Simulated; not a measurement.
# ZrAs (zincblende structure)

Level of theory: DFT, PBE, scalar-relativistic, no spin polarisation; plane waves to 420 eV with PAW datasets, 10×10×10 k-mesh, Gaussian smearing of 0.05 eV; PAW files: the program's generated set soft_2.

Space group F-43m (No. 216). a = 6.058 Å, b = 6.058 Å, c = 6.058 Å, α = 90.00°, β = 90.00°, γ = 90.00°
```tsv
atom	site	symmetry	x	y	z
Zr	4a	-43m	0.0000	0.0000	0.0000
As	4d	-43m	0.2500	0.2500	0.7500
```

This is a trial structure; measured cells of the compound in the Crystallography Open Database are in space group P63/mmc.

Which orbitals carry the states at the Fermi level, and how many states are there?

Within 0.1 eV of it: Zr 4d 92 % (shares among the projected shells). The density of states at the Fermi level is about 1.4 states/eV per cell, averaged over 0.3 eV.

Density of states (tetrahedra, averaged over 0.3 eV; states/eV per cell of 2 atoms; energy in eV from the Fermi level; projections on Löwdin-orthogonalised atomic orbitals, summed over sites):

| E | total | Zr 4d | As 4p | Zr 5s | As 4s | Zr 4p |
| --- | --- | --- | --- | --- | --- | --- |
| -4.60 | 0.00 | 0.00 | 0.00 | 0.00 | 0.00 | 0.00 |
| -4.30 | 0.36 | 0.11 | 0.20 | 0.05 | 0.00 | 0.00 |
| -4.00 | 2.18 | 0.55 | 1.30 | 0.27 | 0.02 | 0.01 |
| -3.70 | 3.66 | 0.84 | 2.30 | 0.40 | 0.04 | 0.03 |
| -3.40 | 0.46 | 0.15 | 0.27 | 0.03 | 0.00 | 0.00 |
| -3.10 | 2.37 | 0.76 | 1.43 | 0.14 | 0.00 | 0.02 |
| -2.80 | 5.25 | 2.10 | 3.01 | 0.07 | 0.00 | 0.04 |
| -2.50 | 3.21 | 1.11 | 2.02 | 0.03 | 0.00 | 0.03 |
| -2.20 | 2.23 | 0.50 | 1.65 | 0.01 | 0.00 | 0.03 |
| -1.90 | 0.27 | 0.04 | 0.23 | 0.00 | 0.00 | 0.01 |
| -1.60 | 0.00 | 0.00 | 0.00 | 0.00 | 0.00 | 0.00 |
| -1.30 | 0.00 | 0.00 | 0.00 | 0.00 | 0.00 | 0.00 |
| -1.00 | 0.00 | 0.00 | 0.00 | 0.00 | 0.00 | 0.00 |
| -0.70 | 1.01 | 0.85 | 0.03 | 0.01 | 0.03 | 0.00 |
| -0.40 | 1.28 | 1.09 | 0.08 | 0.03 | 0.01 | 0.00 |
| -0.10 | 1.34 | 1.16 | 0.08 | 0.02 | 0.01 | 0.00 |
| 0.20 | 1.82 | 1.67 | 0.07 | 0.02 | 0.00 | 0.00 |
| 0.50 | 2.03 | 1.89 | 0.07 | 0.02 | 0.00 | 0.00 |
| 0.80 | 3.98 | 3.68 | 0.12 | 0.06 | 0.01 | 0.00 |
| 1.10 | 3.26 | 2.84 | 0.14 | 0.11 | 0.03 | 0.00 |
| 1.40 | 3.10 | 2.45 | 0.33 | 0.09 | 0.03 | 0.00 |
| 1.70 | 0.56 | 0.34 | 0.11 | 0.02 | 0.02 | 0.00 |
| 2.00 | 0.85 | 0.53 | 0.14 | 0.04 | 0.04 | 0.00 |
| 2.30 | 1.62 | 1.06 | 0.23 | 0.06 | 0.11 | 0.00 |
| 2.60 | 2.32 | 1.42 | 0.38 | 0.12 | 0.17 | 0.01 |
| 2.90 | 2.17 | 1.28 | 0.50 | 0.08 | 0.11 | 0.01 |
| 3.20 | 2.75 | 1.59 | 0.80 | 0.03 | 0.08 | 0.01 |
| 3.50 | 1.84 | 0.99 | 0.51 | 0.08 | 0.09 | 0.01 |
| 3.80 | 1.36 | 0.63 | 0.35 | 0.15 | 0.09 | 0.00 |
| 4.10 | 1.18 | 0.43 | 0.32 | 0.20 | 0.07 | 0.00 |
| 4.40 | 1.11 | 0.32 | 0.31 | 0.24 | 0.05 | 0.00 |
| 4.70 | 1.16 | 0.30 | 0.32 | 0.27 | 0.05 | 0.00 |
| 5.00 | 1.35 | 0.33 | 0.35 | 0.32 | 0.06 | 0.00 |
| 5.30 | 0.97 | 0.19 | 0.21 | 0.25 | 0.05 | 0.00 |
| 5.60 | 0.61 | 0.04 | 0.04 | 0.21 | 0.04 | 0.00 |
| 5.90 | 0.63 | 0.05 | 0.03 | 0.17 | 0.03 | 0.00 |

With 27 valence electrons in the calculation's cell and no magnetic order, the bands, two electrons each, can't all be full or empty: band theory demands a metal. (Only strong correlation, outside this picture, could make a Mott insulator of it.) A formal count (Zr⁴⁺, As³⁻) leaves 1 electron a formula unit beyond the anions' closed shells. It goes into the bands above the anion p states, which fits the metal found.

Spin polarisation wasn't tried.

Timing: the PBE single point behind this (2 atoms in its input) took 18 s of wall time on 2 threads of Arm Neoverse V2, with a peak memory of 0.39 GiB. Launch command: `dft run input.yaml --threads 2 --pin off --max-ram 2662MiB --backend cpu --events-out ev --progress --plain --runs-dir out`. The host was shared with other jobs. The program was a development build.
